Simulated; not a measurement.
## MgSe: pressure against volume scale

All results are calculated. Periodic Kohn-Sham DFT of a crystal at fixed atoms, scaled to volume_scale times the given cell; pressure positive in compression, energy less spherical unpolarised free atoms, largest_vzz the field gradient of largest size among the nuclei.

The cell before it is scaled or strained (space group F-43m, No. 216):
```
cell vectors (Å)
   0.0000     2.9979     2.9979
   2.9979     0.0000     2.9979
   2.9979     2.9979     0.0000
atoms (fractions of the cell vectors)
Mg  0.00000  0.00000  0.00000
Se  0.25000  0.25000  0.25000
```

Settings of every row: method frozen-core PAW; functional PBE; relativity scalar; k mesh 10x10x10; filling fermi-dirac; smearing width 0.03 eV; wave cutoff 420 eV; paw set soft_2.

Atom start moment: 0 on all atoms.

Limits: the cell comes from a prototype or a list of computed structures and needn't be the stable phase.

```
row  volume scale  V (Å³/atom)  pressure (GPa)
  1          0.95       25.596           2.542
  2         0.975        26.27               ?
  3             1       26.945          -0.015
  4         1.025       27.617          -1.069
  5          1.05       28.291          -1.997
```

Question: what pressure should row 2 give?

Worked fit of pressure. Take u = (V_r/V)^(2/3) − 1 with V_r = 27.281 Å³ an atom, which is twice the finite (Eulerian) strain; such expansions in the strain, on which the Birch-Murnaghan equation of state is built, carry the rest volume and the bulk modulus. The shown rows have u = 0.04342, 0.0083, -0.00813, -0.02394. Least squares give pressure = −0.5588 + 64.107 × u + 168.29 × u² GPa; a straight line predicts inner rows, each left out in turn, worse (root mean square 0.12 against 0.0003 GPa). All shown rows lie on it to the printed digit. The pressure vanishes at u = 0.0085, or V = 26.94 Å³ an atom, and there the bulk modulus at fixed shape and fractions is B = −V dP/dV = (2/3)(1 + u) dP/du = 45 GPa. The withheld row has u = 0.02549, so the fit gives −0.5588 + 64.107 × (0.02549) + 168.29 × (0.02549)² = 1.185 GPa.

The calculation gave 1.182 GPa. The fit lies 0.003 GPa (0.066 % of the column's range) above it; its largest miss of a shown row is 0.000 GPa.

Time and hardware: 5 timed runs behind this (inputs of 2 atoms) took 4.1 to 19 s of wall time each (median 4.3 s), on one thread of Arm Neoverse V2. Launch command: `dft run input.yaml --threads 1 --pin off --max-ram 2048MiB --backend cpu --events-out ev --progress --plain --runs-dir out`. The hosts were shared, and the program was a development build.
